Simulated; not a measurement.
Strain and the gap of ZnF2 (fluorite)

Fluorite ZnF2, relaxed with r2SCAN in a PAW code. The symmetry is Fm-3m (No. 225, cubic); a = 4.985 Å in the conventional setting, 10.33 Å³ an atom. Zn has 8 F at 2.16 Å; F has 4 Zn at 2.16 Å.

The axes x, y and z are those of this cell:
```xyz
3
Lattice="0.0000 2.4927 2.4927 2.4927 0.0000 2.4927 2.4927 2.4927 0.0000" Properties=species:S:1:pos:R:3 pbc="T T T"
Zn    0.0000    0.0000    0.0000
F     1.2463    1.2463    1.2463
F     3.7390    3.7390    3.7390
```

Unstrained: PBE gives an indirect gap of 3.559 eV, from W to Γ; the least direct gap is 4.268 eV at Γ. The r2SCAN gap is indirect, 4.298 eV (W to Γ), below the direct gap of 5.005 eV at Γ. With HSE06 the valence top lies at W and the conduction bottom at Γ, 5.911 eV higher; the smallest vertical gap, at Γ, is 6.989 eV. Meshes: PBE 8×8×8, r2SCAN 8×8×8, HSE06 6×6×6. Strains are changes of length per length. After each strain the atoms were relaxed again with r2SCAN within the symmetry that the strain leaves, so tilts or polar shifts that break it weren't tested; points keep the names that they have in the unstrained zone. The calculation is spin-unpolarised, and the structure need not be a phase that has been made.

Changes of the least gap in eV (an overlap counts as a negative gap):
```
                                                       strain  volume change (%)  space group     PBE  r2SCAN   HSE06  energy rise, r2SCAN (meV/atom)
                                      uniaxial +0.3 % along z               +0.3       I4/mmm  -0.018  -0.019  -0.022                             0.1
                                 uniaxial -3.38 % along [111]               -3.4         R-3m  +0.175  +0.176  +0.205                             5.8
epitaxial +5.43 % in the xy plane, free normal strain -1.83 %               +9.1       I4/mmm  -0.651  -0.662  -0.745                            55.5
```

Uniaxial +0.3 % along z, other directions held. HSE06: the gap goes from 5.911 to 5.889 eV (-0.022 eV). Stress change with r2SCAN, compression positive: xx -0.19, yy -0.19, zz -0.87 GPa.

Uniaxial -3.38 % along [111], other directions held. HSE06: the gap goes from 5.911 to 6.116 eV (+0.205 eV); the edges go from W → Γ to (0.245, -1/2, -0.245) → Γ. Stress change with r2SCAN, compression positive: xx +5.28, yy +5.28, zz +5.28, xy +0.17, xz +0.17, yz +0.17 GPa.

Epitaxial +5.43 % in the xy plane, free normal strain -1.83 %. HSE06: the gap goes from 5.911 to 5.166 eV (-0.745 eV); the edges go from W → Γ to (1/6, 1/2, -1/3) → Γ. Stress change with r2SCAN, compression positive: xx -14.51, yy -14.51, zz -0.03 GPa.

Where an edge lies off the special points, it is a point of the mesh or the k point where a search put PBE's edge or least direct gap, reused for the other functionals, whose own edges may lie a little apart.

Coordinates of k points refer to the reciprocal vectors of the primitive cell of the runs.

The meshes of the hybrids are coarse, so their gaps aren't converged to the digits shown.

Wall times with 3 atoms in the input: PBE single point (4 runs), 1 to 1.6 s each; r2SCAN single point (4 runs), 2.2 to 3.6 s each; HSE06 single point (4 runs), 37 to 45 s each. They ran on 4 threads of Arm Neoverse N1. Launch command of the longest: `dft run input.yaml --threads 4 --pin off --max-ram 3686MiB --backend cpu --events-out ev --progress --plain --runs-dir out`. This isn't a like-for-like benchmark. The hosts were shared, so the times are rough. The program was a development build.
